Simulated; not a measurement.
**Mg started on a Si site and a Si vacancy, 7.55 Å apart on the ideal sites in zincblende SiC, 63 atoms, charge 0**

Computed with DFT, PBEsol, PAW, plane waves.

Command:

```sh
dft run in.yaml --threads 8 --pin off --max-ram 13300MiB --runs-dir r --events-out ev --progress --plain
```

The input less its lattice and atoms:

```yaml
crystal:
  symmetry: { detect: false }
kpoints:
  mp_grid: { grid: [1, 1, 1], shift: [0.25, 0.25, 0.25] }
hamiltonian:
  xc: pbesol
scf:
  occupations: { method: fermi_dirac, width: 0.01 }
relax:
  f_tol: 0.03
  max_steps: 80
  escape_saddle: false
  adjacent_minimum: "off"
output:
  forces: true
  eigenvalues: true
  populations: true
```

Start:

```
Si Mg C
1.0
     8.71371    0.00000    0.00000
     0.00000    8.71371    0.00000
     0.00000    0.00000    8.71371
Si Mg C
30 1 32
Direct
  0.99833 0.99752 0.49749
  0.99869 0.50014 0.00058
  0.00163 0.49946 0.49840
  0.50362 0.00012 0.99596
  0.49897 0.99983 0.49705
  0.49824 0.49996 0.99757
  0.25235 0.25109 0.99935
  0.25104 0.25113 0.50159
  0.25141 0.75093 0.00378
  0.25056 0.74860 0.50066
  0.75403 0.25299 0.00238
  0.75084 0.24889 0.49927
  0.75147 0.75348 0.99941
  0.75162 0.74876 0.49864
  0.25305 0.99662 0.25167
  0.24988 0.00318 0.75246
  0.25126 0.49900 0.24924
  0.24716 0.50021 0.75741
  0.75019 0.00191 0.25209
  0.75376 0.99903 0.74836
  0.74990 0.50142 0.24705
  0.74853 0.49914 0.75060
  0.99874 0.25113 0.24997
  0.99860 0.25035 0.75010
  0.00138 0.74850 0.25488
  0.00090 0.74588 0.75212
  0.49945 0.25185 0.25048
  0.49961 0.25156 0.74949
  0.50075 0.75268 0.24924
  0.49880 0.75047 0.74562
  0.50195 0.50187 0.49931
  0.12106 0.12589 0.12509
  0.12446 0.12249 0.62510
  0.13065 0.62575 0.12766
  0.12142 0.62616 0.62288
  0.62620 0.12794 0.12518
  0.62470 0.12425 0.62487
  0.62705 0.62295 0.12609
  0.62530 0.62621 0.62340
  0.37619 0.37395 0.12569
  0.37492 0.37613 0.62696
  0.37419 0.87447 0.12376
  0.37883 0.87811 0.61929
  0.87463 0.37145 0.12691
  0.88156 0.37269 0.62106
  0.87823 0.87559 0.12805
  0.87493 0.87550 0.62511
  0.37373 0.12579 0.37618
  0.37893 0.12471 0.87437
  0.37440 0.62196 0.37736
  0.37677 0.62012 0.87784
  0.87453 0.12053 0.37614
  0.87567 0.12433 0.87413
  0.87723 0.62356 0.37589
  0.87461 0.62643 0.87508
  0.12119 0.37340 0.37349
  0.12434 0.37468 0.87269
  0.12136 0.87064 0.37492
  0.12756 0.87641 0.87750
  0.62695 0.37499 0.37452
  0.62617 0.37691 0.87545
  0.62513 0.87967 0.37720
  0.62282 0.87518 0.87730
```

Steps:

```
 step  energy less the first (eV)  largest force component (eV/Å)
start                       0.000                           3.249
    1                      -2.343                           1.652
    2                      -2.927                           1.839
    3                      -3.199                           0.488
    4                      -3.234                           0.079
    5                      -3.236                           0.033
    6                      -3.236                           0.009
```

A structure on the way, about -3.20 eV from the start:

```xyz
63
Lattice="8.7137 0.0000 0.0000 0.0000 8.7137 0.0000 0.0000 0.0000 8.7137" Properties=species:S:1:pos:R:3 pbc="T T T"
Si    0.0041    8.7114    4.3736
Si    8.7137    4.3600    0.0010
Si    0.0109    4.3491    4.3537
Si    4.3598    8.7117    8.7121
Si    4.3552    0.0117    4.3561
Si    4.3582    4.3509    0.0008
Si    2.1814    2.1744    8.7020
Si    2.1823    2.1718    4.3715
Si    2.1919    6.5321    0.0312
Si    2.1739    6.5411    4.3608
Si    6.5381    2.1833    0.0325
Si    6.5401    2.1724    4.3647
Si    6.5364    6.5327    8.6851
Si    6.5451    6.5370    4.3788
Si    2.1850    8.7044    2.1773
Si    2.1859    0.0329    6.5382
Si    2.1767    4.3627    2.1679
Si    2.1789    4.3471    6.5423
Si    6.5397    0.0300    2.1783
Si    6.5325    8.6881    6.5319
Si    6.5361    4.3468    2.1735
Si    6.5417    4.3619    6.5466
Si    8.7085    2.1815    2.1771
Si    0.0399    2.1753    6.5416
Si    0.0358    6.5376    2.1755
Si    8.6947    6.5187    6.5226
Si    4.3656    2.1749    2.1702
Si    4.3531    2.1668    6.5472
Si    4.3459    6.5408    2.1639
Si    4.3698    6.5381    6.5384
Mg    4.3524    4.3623    4.3539
C     1.2022    1.2011    1.2053
C     1.0820    1.0758    5.4423
C     1.0808    5.4420    1.0745
C     1.0976    5.4306    5.4369
C     5.4466    1.0777    1.0785
C     5.4452    1.0884    5.4446
C     5.4476    5.4441    1.0887
C     5.5581    5.5504    5.5625
C     3.2762    3.2721    1.0903
C     3.1669    3.1554    5.5619
C     3.2772    7.6452    1.0777
C     3.2804    7.6211    5.4420
C     7.6429    3.2726    1.0840
C     7.6256    3.2706    5.4482
C     7.5188    7.5170    1.1964
C     7.6417    7.6357    5.4429
C     3.2798    1.0974    3.2716
C     3.2802    1.0783    7.6436
C     3.1537    5.5606    3.1499
C     3.2825    5.4377    7.6189
C     7.6439    1.0835    3.2739
C     7.5094    1.2012    7.5146
C     7.6191    5.4429    3.2692
C     7.6420    5.4367    7.6362
C     1.1044    3.2744    3.2758
C     1.0842    3.2757    7.6446
C     1.0851    7.6418    3.2714
C     1.2119    7.4948    7.5014
C     5.5578    3.1517    3.1566
C     5.4441    3.2707    7.6213
C     5.4455    7.6147    3.2734
C     5.4410    7.6373    7.6369
```

End:

```xyz
63
Lattice="8.7137 0.0000 0.0000 0.0000 8.7137 0.0000 0.0000 0.0000 8.7137" Properties=species:S:1:pos:R:3 pbc="T T T"
Si    0.0013    8.7097    4.3665
Si    0.0012    4.3645    8.7113
Si    0.0153    4.3523    4.3542
Si    4.3693    8.7097    8.7113
Si    4.3572    0.0105    4.3544
Si    4.3574    4.3525    0.0124
Si    2.1831    2.1782    8.7020
Si    2.1733    2.1685    4.3603
Si    2.1840    6.5361    0.0331
Si    2.1771    6.5384    4.3542
Si    6.5409    2.1793    0.0332
Si    6.5436    2.1717    4.3548
Si    6.5325    6.5276    8.6886
Si    6.5385    6.5339    4.3838
Si    2.1832    8.6998    2.1801
Si    2.1839    0.0315    6.5381
Si    2.1730    4.3583    2.1698
Si    2.1772    4.3517    6.5403
Si    6.5411    0.0317    2.1811
Si    6.5322    8.6867    6.5291
Si    6.5439    4.3528    2.1733
Si    6.5384    4.3821    6.5357
Si    8.7042    2.1784    2.1802
Si    0.0367    2.1790    6.5381
Si    0.0368    6.5363    2.1809
Si    8.6915    6.5271    6.5288
Si    4.3629    2.1676    2.1694
Si    4.3561    2.1721    6.5408
Si    4.3566    6.5391    2.1735
Si    4.3870    6.5335    6.5355
Mg    4.3625    4.3564    4.3583
C     1.2076    1.2031    1.2053
C     1.0815    1.0765    5.4425
C     1.0813    5.4408    1.0780
C     1.0966    5.4409    5.4431
C     5.4459    1.0761    1.0778
C     5.4459    1.0917    5.4434
C     5.4463    5.4417    1.0933
C     5.5487    5.5438    5.5455
C     3.2758    3.2708    1.0933
C     3.1525    3.1475    5.5575
C     3.2794    7.6412    1.0814
C     3.2794    7.6186    5.4466
C     7.6460    3.2747    1.0814
C     7.6235    3.2745    5.4467
C     7.5124    7.5074    1.2033
C     7.6417    7.6369    5.4407
C     3.2758    1.0916    3.2726
C     3.2792    1.0797    7.6431
C     3.1519    5.5565    3.1484
C     3.2795    5.4445    7.6204
C     7.6459    1.0799    3.2766
C     7.5119    1.2014    7.5087
C     7.6236    5.4448    3.2762
C     7.6418    5.4391    7.6387
C     1.0964    3.2709    3.2725
C     1.0851    3.2744    7.6428
C     1.0852    7.6409    3.2765
C     1.2061    7.5065    7.5082
C     5.5624    3.1459    3.1475
C     5.4493    3.2745    7.6205
C     5.4494    7.6188    3.2762
C     5.4442    7.6368    7.6385
```

The run converged.

Time: 21 s of wall time on 8 threads of a Platinum 8488C processor, on a host shared with other runs; peak host memory 1.2 GiB.

How much energy did the relaxation gain, and which atom moved most?

3.24 eV in 6 steps, from a start with small random displacements; atom 50 (C) moved 0.22 Å, the median atom 0.04 Å (drift of the whole cell removed).

The run had no spin, and a state with a moment may lie lower. The one k point has no symmetry partners, which can distort the end along one axis.

Hardware: 8 threads of Intel Xeon Platinum 8488C. The machine was shared with other jobs. The program was a development build.
